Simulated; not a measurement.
Structure: an ordered 6-atom cell of B₃Sb₂As on the zincblende lattice (I-4m2), at its r2SCAN minimum. It is tetragonal, I-4m2 (No. 119); a = 3.603 Å, c = 15.326 Å in the conventional setting, 16.58 Å³ an atom. Around As lie 4 B at 2.14 Å; around B lie 2 As at 2.14 Å and 2 Sb at 2.25 Å; around Sb lie 4 B at 2.24–2.25 Å; around B lie 4 Sb at 2.24 Å.

```yaml
crystal:
  lattice:
    - [-1.80156, 1.80156, 7.66277]
    - [1.80156, -1.80156, 7.66277]
    - [1.80156, 1.80156, -7.66277]
  atoms:
    - { symbol: As, position: [0.00000, 0.00000, 0.00000] }
    - { symbol: B, position: [0.57528, 0.07528, 0.50000] }
    - { symbol: Sb, position: [0.66305, 0.66305, 0.00000] }
    - { symbol: B, position: [0.25000, 0.75000, 0.50000] }
    - { symbol: Sb, position: [0.33695, 0.33695, 0.00000] }
    - { symbol: B, position: [0.92472, 0.42472, 0.50000] }
```

The questions ask for values computed with a PAW code on this geometry. Values at 0 K without nuclear motion; spin polarisation is off, and the phase may be a hypothetical one.

**Question.** What gap does r2SCAN give, and where are the band edges?

**Answer.** With r2SCAN the valence top lies at Γ and the conduction bottom at Γ–M (0.48 of the way from Γ), 0.83 eV higher; the smallest vertical gap, at Γ, is 0.89 eV.

**Question.** How does the gap change from r2SCAN to HSE06 (6×6×6)?

**Answer.** The HSE06 gap is indirect, 1.27 eV (Γ to Γ–M (0.48 of the way from Γ)), below the direct gap of 1.35 eV at Γ. The gap differs by +0.44 eV from r2SCAN's.

**Question.** How does the gap change from r2SCAN to PBE0 (6×6×6)?

**Answer.** The PBE0 gap is indirect, 1.93 eV (Γ to Γ–M (0.48 of the way from Γ)), below the direct gap of 2.01 eV at Γ. The gap differs by +1.10 eV from r2SCAN's.

**Question.** Roughly how does the cost of the HSE06 run (6×6×6) compare with r2SCAN's (10×10×10)?

**Answer.** About 14 times as much (40 core-minutes against 2.6 core-minutes, on 4 threads of AMD EPYC (Zen 3), with other jobs on the host).

Spin-orbit coupling is left out, which matters wherever the heavy atoms make up the band edges.

Where an edge lies off the special points, it is a point of the mesh or the k point where a search put PBE's edge or least direct gap, reused for the other functionals, whose own edges may lie a little apart.
